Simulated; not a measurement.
# Candidate structures of CaF2

Theory: DFT, PBE, all-electron LAPW, scalar-relativistic.

Each cell is taken as listed (from a database or a relaxation; residual pressures are under 0.6 GPa and forces under 0.08 eV/Å), on meshes of about 0.2 Å⁻¹ spacing; energies are extrapolated to zero smearing, with no zero-point or thermal terms. Other structures, the observed one among them, may be missing from this set and lie lower. No run is spin-polarised.

Order the structures by energy per atom, lowest first, and give the differences.
A.
Space group Fm-3m (No. 225). a = 5.511 Å, b = 5.511 Å, c = 5.511 Å, α = 90.00°, β = 90.00°, γ = 90.00°
```tsv
atom	site	symmetry	x	y	z
Ca	4a	m-3m	0.0000	0.0000	0.0000
F	8c	-43m	0.2500	0.7500	0.7500
```
(fluorite type, relaxed by us; 12×12×12 mesh on the primitive cell, smearing 0.03 eV, P = 0.0 GPa)
B.
```
Ca F
1.0
     3.60884    0.00000    0.00000
    -1.80442    3.12534    0.00000
     0.00000    0.00000    5.09027
Ca F
1 2
Direct
  0.00000 0.00000 0.00000
  0.33333 0.66667 0.18816
  0.66667 0.33333 0.81184
```
(CdI2 type, relaxed by us; 13×13×7 mesh on the primitive cell, smearing 0.05 eV, P = 0.0 GPa)

A (0 meV/atom), B (133 meV/atom).

Run times: of two timed runs behind this (inputs of 3 atoms), the shorter needed 21 s of wall time and the longer 34 s, on one thread (processor not recorded). The program was a development build.
